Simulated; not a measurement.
Computed with DFT PBE, scalar-relativistic, plane waves, PAW, and for the lanthanide a 4f-in-core norm-conserving potential. All cells share a 690 eV cutoff and Γ-centred k meshes spaced at most about 0.3 Å⁻¹ (about 0.25 or finer for metals, 2π included). No spin polarisation.

Each guess is relaxed in cell and atoms at zero pressure, on a coarse mesh first where it starts far from rest and then on a converged one. The steps can't lower the symmetry of the start, but it can rise. Energies are static (0 K, no zero-point motion).

Two unrelaxed guesses for TmF₄:

Guess 1.

Space group F-43m (No. 216). a = 7.208 Å, b = 7.208 Å, c = 7.208 Å, α = 90.00°, β = 90.00°, γ = 90.00°
```csv
atom,site,symmetry,x,y,z
Tm,4a,-43m,0.0000,0.0000,0.0000
F,16e,.3m,0.1200,0.1200,0.1200
```

Guess 2.

Space group I-43m (No. 217). a = 5.610 Å, b = 5.610 Å, c = 5.610 Å, α = 90.00°, β = 90.00°, γ = 90.00°
```csv
atom,site,symmetry,x,y,z
Tm,2a,-43m,0.0000,0.0000,0.0000
F,8c,.3m,0.1748,0.1748,0.1748
```

**Question.** Which guess leads to the lower structure, and by how much?

**Answer.** Guess 2 ends lower, by 0.45 eV/atom. Guess 1: F-43m at 18.7 Å³/atom → F-43m at 36.2 Å³/atom; Guess 2: I-43m at 17.7 Å³/atom → Im-3m at 13.8 Å³/atom. Counting F atoms around Tm (those within 1.25 times the shortest such distance or 1.15 times the sum of covalent radii, 1.27 where that leaves under three), the end of guess 1 has Tm 4 and the end of guess 2 has Tm 8. End of guess 1. Conventional cell: a = 8.981 Å. Around Tm lie 4 F at 2.01 Å; around F lies 1 Tm at 2.01 Å. End of guess 2. Conventional cell: a = 5.162 Å. Tm has 8 F at 2.24 Å; F has 2 Tm at 2.24 Å and 6 F at 2.58 Å.

Ends held by symmetry can be saddle points. Weakly bound directions are ill-defined at this level, which has no dispersion term (F-43m), and this can change margins and order among such cells. In Im-3m, F-43m an odd number of valence electrons (the lanthanide is held trivalent, its 4f shell in the core) allows no gap without spin; another valence of the lanthanide, a larger cell or a magnetic state could open one. A magnetic state wasn't ruled out in cells without spin, among them Im-3m, F-43m.

The lanthanide is trivalent by construction, without f bands, f moments or other valences.
